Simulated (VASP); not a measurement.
# SnO, change of the density on joining parts: which settings are enough?

SnO, P4/nmm (no. 129), 4 atoms in the cell. LDA, change of the density when parts are joined; PAW potentials Sn_d, O (LDA set). VASP 6.6.1.

Wanted: electrons moved within 0.01 per cell; change half way within 0.002 e/Å³.

Parts: the Sn atoms and the rest.

The series start from Cutoff ENCUT (eV): 500; k mesh: 6 × 6 × 5; PREC: Accurate. Each series keeps the choices made before it, and each single choice may use up half of a tolerance. Times cover all steps of a run.

## Cutoff ENCUT (eV)

| Cutoff ENCUT (eV) | Electrons moved (per cell) | Change half way, largest deviation (e/Å³) | Time (s) |
|---|---|---|---|
| 300 | 1.116 | 0.0004 | 7.0 |
| 400 | 1.113 | 0.0004 | 10 |
| 500 | 1.112 | 0.0003 | 12 |
| 700 (reference) | 1.113 | 0.0000 | 20 |

Chosen: 300, the loosest value from which every tighter one stays within half of the tolerance.

## k mesh

| k mesh | Electrons moved (per cell) | Change half way, largest deviation (e/Å³) | Time (s) |
|---|---|---|---|
| 3 × 3 × 2 | 1.101 | 0.0004 | 3.9 |
| 4 × 4 × 3 | 1.127 | 0.0007 | 4.3 |
| 6 × 6 × 5 | 1.116 | 0.0006 | 7.0 |
| 7 × 7 × 6 | 1.123 | 0.0009 | 7.8 |
| 10 × 10 × 8 (reference) | 1.121 | 0.0000 | 15 |

Chosen: 7 × 7 × 6.

## PREC

| PREC | Electrons moved (per cell) | Change half way, largest deviation (e/Å³) | Time (s) |
|---|---|---|---|
| Accurate | 1.123 | 0.0000 | 7.8 |
| Normal | 1.123 | 0.0002 | 5.1 |
| Single | 1.123 | 0.0000 | 6.7 |

Chosen: Accurate; Normal would be accurate enough too and is faster here.

## All choices together

| Input | Electrons moved (per cell) | Change half way, largest deviation (e/Å³) | Time (s) |
|---|---|---|---|
| program defaults but ENCUT = 400, k points 0.5 per Å apart (naive) | 1.122 | 0.0004 | 3.2 |
| chosen settings | 1.123 | 0.0006 | 7.8 |
| reference settings throughout | 1.119 | 0.0000 | 50 |

The tolerance is met.

Values of the reference run: Change half way: 0.02628, -0.04229, -0.04229 e/Å³.

## The input

INCAR.step1:
```
ALGO = Normal
EDIFF = 1E-6
ENCUT = 300
GGA = CA
ISMEAR = 0
KPAR = 4
LASPH = True
LCHARG = True
LREAL = False
LWAVE = False
NBANDS = 28
NELM = 120
PREC = Accurate
SIGMA = 0.02
```

INCAR.step2, as INCAR.step1 but for:
```
- NBANDS = 28
- SIGMA = 0.02
+ SIGMA = 0.05
```

KPOINTS:
```
Automatic mesh
0
Gamma
  7 7 6
  0 0 0
```

POSCAR.step1:
```
SnO
1.0
    3.8136952200      0.0000000000      0.0000000000
    0.0000000000      3.8136952200      0.0000000000
    0.0000000000      0.0000000000      4.8869133000
Sn O
2 2
Direct
    0.5000000000      0.0000000000      0.7646261400
    0.0000000000      0.5000000000      0.2353738600
    0.0000000000      0.0000000000      0.0000000000
    0.5000000000      0.5000000000      0.0000000000
```

POSCAR.step2:
```
Sn
1.0
    3.8136952200      0.0000000000      0.0000000000
    0.0000000000      3.8136952200      0.0000000000
    0.0000000000      0.0000000000      4.8869133000
Sn
2
Direct
    0.5000000000      0.0000000000      0.7646261400
    0.0000000000      0.5000000000      0.2353738600
```

POSCAR.step3:
```
O
1.0
    3.8136952200      0.0000000000      0.0000000000
    0.0000000000      3.8136952200      0.0000000000
    0.0000000000      0.0000000000      4.8869133000
O
2
Direct
    0.0000000000      0.0000000000      0.0000000000
    0.5000000000      0.5000000000      0.0000000000
```

Commands (each step's output is kept before the next begins):
```
cat potpaw_LDA.64/Sn_d/POTCAR potpaw_LDA.64/O/POTCAR > POTCAR
cp INCAR.step1 INCAR
cp POSCAR.step1 POSCAR
mpirun -np 4 vasp_std > vasp.out
cat potpaw_LDA.64/Sn_d/POTCAR > POTCAR
rm WAVECAR CHGCAR CHG
cp INCAR.step2 INCAR
cp POSCAR.step2 POSCAR
mpirun -np 4 vasp_std > vasp.out
cat potpaw_LDA.64/O/POTCAR > POTCAR
rm WAVECAR CHGCAR CHG
cp POSCAR.step3 POSCAR
mpirun -np 4 vasp_std > vasp.out
```

The naive input happens to agree within the tolerance here, in 3.2 s.

Limits: the parts are computed at the places that they have in the crystal, without relaxing.

The chosen input took VASP 6.6.1 7.8 s on 4 cores (Intel Xeon 6975P-C (Granite Rapids)), a shared host.

## An input that fails: ENCUT = 300 for the parts alone (steps 2 and 3), whose density grids then differ from the whole's

It ends without the result that was asked for.

Changes against the starting input:
```
(steps 2 and 3)
- ENCUT = 500
+ ENCUT = 300
```
